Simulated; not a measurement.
Computed with DFT PBE, scalar-relativistic, plane waves, PAW. Settings: cutoff 420 eV, Γ-centred meshes spaced at most about 0.3 Å⁻¹, and about 0.25 Å⁻¹ or finer for metals (2π included), Gaussian smearing. No spin polarisation in the final relaxations.

These are static total energies at zero pressure.

Compare these two cells of Zn₂GeN, each relaxed at this level.

A.

```
CELL_PARAMETERS angstrom
3.16167 0.00000 0.00000
-1.58083 2.73809 0.00000
0.00000 0.00000 6.59409
ATOMIC_POSITIONS crystal
Zn 0.33333 0.66667 0.16413
Zn 0.66667 0.33333 0.83587
Ge 0.00000 0.00000 0.50000
N 0.00000 0.00000 0.00000
```

B.

```
CELL_PARAMETERS angstrom
1.57734 0.91068 6.48761
-1.57734 0.91068 6.48761
0.00000 -1.82136 6.48761
ATOMIC_POSITIONS crystal
Zn 0.22214 0.22214 0.22214
Zn 0.77786 0.77786 0.77786
Ge 0.00000 0.00000 0.00000
N 0.50000 0.50000 0.50000
```

**Question.** Which would you expect to be lower, and how large is the difference?

**Answer.** B is lower, by 32 meV/atom. A has space group P-3m1 (No. 164), 14.3 Å³/atom and no gap on its mesh; B has space group R-3m (No. 166), 14.0 Å³/atom and no gap. Even the lower one lies +0.30 eV/atom against the reference forms of the elements (uncorrected), so neither is stable at this level. In A, around Zn lie 3 N at 2.12 Å, 3 Zn at 2.83 Å and 3 Ge at 2.87 Å; Ge is surrounded by 6 Zn at 2.87 Å, 6 Ge at 3.16 Å and 2 N at 3.30 Å; N has 6 Zn at 2.12 Å, 6 N at 3.16 Å and 2 Ge at 3.30 Å. In B, around Zn lie 3 N at 2.12 Å, 3 Zn at 2.82 Å and 3 Ge at 2.83 Å; Ge has 6 Zn at 2.83 Å and 6 Ge at 3.15 Å; around N lie 6 Zn at 2.12 Å. Both come from invented guesses.

In P-3m1, R-3m an odd number of electrons in the primitive cell allows no gap without spin; a larger cell or a magnetic state could open one. Cells relaxed within their symmetry can be saddle points.

The two cells share almost the same Zn–N bonding, so the preference for B is mainly a matter of stacking. In A, N and Ge sit directly above one another along the layer normal, with a triangle of Zn shared between them; in B they are staggered. This probably relieves repulsion between the two electron-rich sites and lets the layers pack more closely, as the shorter Zn–Ge contacts and smaller volume suggest.

The positive energy of both cells has a more basic chemical origin. Forming a nitride means breaking the strong triple bond of N₂, and here only moderately strong Zn–N bonds repay that cost. Germanium forms no real bond to nitrogen, and its Ge–Ge contacts of 3.15–3.16 Å are far too long for normal covalent bonds. With Zn(II) and nitride, one electron per formula unit is left for Ge, too few to close its shell without Ge–Ge bonding. The comparison therefore ranks two stackings of one unfavourable motif; structures with direct Ge–N or Ge–Ge bonds could well lie lower.

Of two of the runs behind this (PBE cell relaxation; inputs of 4 atoms), the shorter needed 3.3 min of wall time and the longer 16 min, on one thread of Arm Neoverse V1. Launch command: `dft run input.yaml --threads 1 --pin off --max-ram 2560MiB --backend cpu --events-out ev --progress --plain --runs-dir out`. The hosts were shared, and the program was a development build.
